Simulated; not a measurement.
Calculated ¹⁷O nuclear quadrupole resonance for SiO2 under strain

Cell: a refined structure from the COD, relaxed with PBE at fixed cell and then changed (z compressed by 3 %, ions relaxed).

```cif
data_structure
_symmetry_space_group_name_H-M 'P 1'
_symmetry_Int_Tables_number 1
_cell_length_a 4.9164
_cell_length_b 4.9164
_cell_length_c 5.2461
_cell_angle_alpha 90.000
_cell_angle_beta 90.000
_cell_angle_gamma 120.000
_cell_volume 109.81
loop_
_atom_site_label
_atom_site_type_symbol
_atom_site_fract_x
_atom_site_fract_y
_atom_site_fract_z
_atom_site_occupancy
Si1 Si 0.46130 0.00000 0.66667 1
Si2 Si 0.00000 0.46130 0.33333 1
Si3 Si 0.53870 0.53870 0.00000 1
O4 O 0.40818 0.27978 0.77227 1
O5 O 0.72022 0.12840 0.43894 1
O6 O 0.87160 0.59182 0.10561 1
O7 O 0.27978 0.40818 0.22773 1
O8 O 0.12840 0.72022 0.56106 1
O9 O 0.59182 0.87160 0.89439 1
```

Sites (sets of like atoms) are named by element and the number of their first atom in this list.

Computed with an electronic-structure code: DFT, PBE, plane waves and PAW, scalar-relativistic, 420 eV cutoff, Γ-centred 7×7×6 k-points, Fermi–Dirac smearing 0.02 eV.

¹⁷O: I = 5/2, Q = -25.58 mb (year-2017 value). Static lattice, zero field.

**Question.** At which frequencies do the ¹⁷O NQR lines lie?

**Answer.** For I = 5/2 and η = 0 the lines are 3|C_Q|/20 and twice that; η pulls their ratio below 2.

```
site             atoms  V_zz (10²¹ V/m²)  C_Q (MHz)     η  line frequencies (MHz)
   O  4, 5, 6, 7, 8, 9              9.10      -5.63  0.30             0.922, 1.66
```

At O V_zz runs parallel to the line that joins its two neighbours (within 2°).

Time and hardware: the run behind this (9 atoms in its input) needed 18 s (wall time) on 4 threads of Intel Xeon Platinum 8259CL (Skylake/Cascade Lake), with a peak memory of 0.55 GiB. Command: `dft run input.yaml --threads 4 --pin off --max-ram 8192MiB --backend cpu --events-out ev --progress --plain --runs-dir out`. The host was shared, and the program was a development build.
